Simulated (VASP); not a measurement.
Wanted: the native input for a VASP 6.6.1 run.

```
Task                   : work function
Functional             : PBEsol
Potentials or basis    : VASP PAW PBE potentials, release 64 (Ir)
Cutoff                 : 520 eV
k mesh                 : 14 × 14 × 1
Occupations            : methfessel-paxton, width 0.1 eV
Spin                   : no spin polarisation
Dipole correction      : yes
Further INCAR settings : ALGO = Normal; EDIFF = 1e-06
```

The structure of Ir lies in POSCAR:

```
Ir                                      
1.0
    2.6898417900      0.0000000000      0.0000000000
   -1.3449209000      2.3294712900      0.0000000000
    0.0000000000      0.0000000000     27.8685366400
  Ir            
     4
Direct
     0.6666669999999968    0.3333330000000032    0.3821523953746013
     0.3333340000000007    0.6666659999999993    0.4605283693092640
     0.0000000000000000    0.0000000000000000    0.5394716306907359
     0.6666669999999968    0.3333330000000032    0.6178476046253988
```

The cell was built by a generator and needn't be a form met in nature.

These files were run (other wordings do the same):

INCAR

```
SYSTEM = Ir
PREC     = Accurate       ! precision mode
ENCUT    = 520            ! plane-wave cutoff, eV
EDIFF    = 1E-6           ! SCF threshold, eV
ISMEAR   = 1              ! smearing method
SIGMA    = 0.1            ! smearing width, eV
LREAL    = .FALSE.        ! projectors in reciprocal space
LASPH    = .TRUE.         ! aspherical terms in the spheres
NELM     = 60             ! most SCF steps
ALGO     = Normal         ! electronic algorithm
ISIF     = 2              ! what is computed and relaxed
LWAVE    = .FALSE.        ! write WAVECAR
LCHARG   = .TRUE.         ! write CHGCAR
LDIPOL   = .TRUE.       
IDIPOL   = 3            
DIPOL    = 0.5 0.5 0.500
GGA      = PS             ! functional
LELF     = .TRUE.         ! ELF
LVHAR    = .TRUE.       
LVACPOTAV= .TRUE.
```

KPOINTS

```
Automatic mesh
0
G
  14 14 1
  0 0 0
```

Potentials or basis: VASP PAW PBE potentials, release 64 (Ir).

The run is started by

```bash
$ cat potpaw_PBE.64/Ir/POTCAR > POTCAR
$ mpirun -np 1 vasp_std > vasp.out
```

Results of the run:

```yaml
Largest_force: 0.010 eV/Å
Band_gap_on_the_k_mesh: none (metal or under the smearing width)
Work_function_of_the_upper_face: 5.67 eV
Work_function_of_the_lower_face: 5.67 eV
```

Caveat: the PAW data sets were made with another functional, which shifts forces and pressure a little.

It took 100 s on 1 thread of Intel(R) Xeon(R) Platinum 8259CL CPU @ 2.50GHz (Skylake/Cascade Lake) (shared host), peak memory 0.3 GiB.
